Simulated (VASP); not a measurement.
# VASP inputs for SnGe (strained zincblende)

INCAR

```
NSW = 0
NBANDS = 21
ISMEAR = -1
PREC = Accurate
LWAVE = .FALSE.
LREAL = .FALSE.
LASPH = .TRUE.
EDIFF = 1E-7
NELM = 120
GGA = PE
IBRION = -1
SIGMA = 0.02
ISIF = 2
LCHARG = .FALSE.
ENCUT = 520
```

KPOINTS

```
KPOINTS created by Atomic Simulation Environment
0
Gamma
8 8 8
0 0 0
```

KPOINTS_OPT

```
special points
6
Reciprocal
0.0000000000 0.0000000000 0.0000000000 1
-0.5000000000 -0.5000000000 0.0000000000 1
-0.3750000000 -0.3750000000 0.2500000000 1
-0.3750000000 0.0000000000 0.3750000000 1
0.0000000000 0.0000000000 0.5000000000 1
-0.5000000000 -0.2500000000 0.2500000000 1
```

POSCAR

```
Sn Ge
 1.0000000000000000
     0.0459838380000000    3.0655891998999998    3.0655891998999998
     3.0655891998999998    0.0459838380000000    3.0655891998999998
     3.1115730378999999    3.1115730378999999    0.0000000000000000
 Sn  Ge
   1   1
Cartesian
 -0.0000000000000000  0.0000000000000000  0.0144715281404507
  1.5557865189499998  1.5557865189499998  1.5183230718095493
```

VASP ran with the recommended PBE PAW datasets (28 valence electrons in the cell).

Problem. What does this run give?

Solution. gap between bands v and c -0.19 eV (bands overlap: a metal); least direct gap 0.13 eV; pressure 2.0 GPa; largest force 0.01 eV/Å.

Band v is the last that the valence electrons fill when counted band by band, and c is the next. Levels in eV from the top of v:

```
point    v−1      v     c   c+1
    Γ  -0.11   0.00  0.13  2.27
    X  -2.83  -2.51  0.51  1.11
    K  -3.70  -2.29  1.11  3.60
    L  -1.22  -1.11  0.09  3.51
    W  -3.38  -3.29  3.46  3.84
```

The PBE single point behind this (2 atoms in its input) needed 40 s of wall time on one MPI rank of Intel Xeon 6975P-C. Launch command: `mpirun -np 1 vasp_std`. The host was shared with other jobs, which can slow a run.
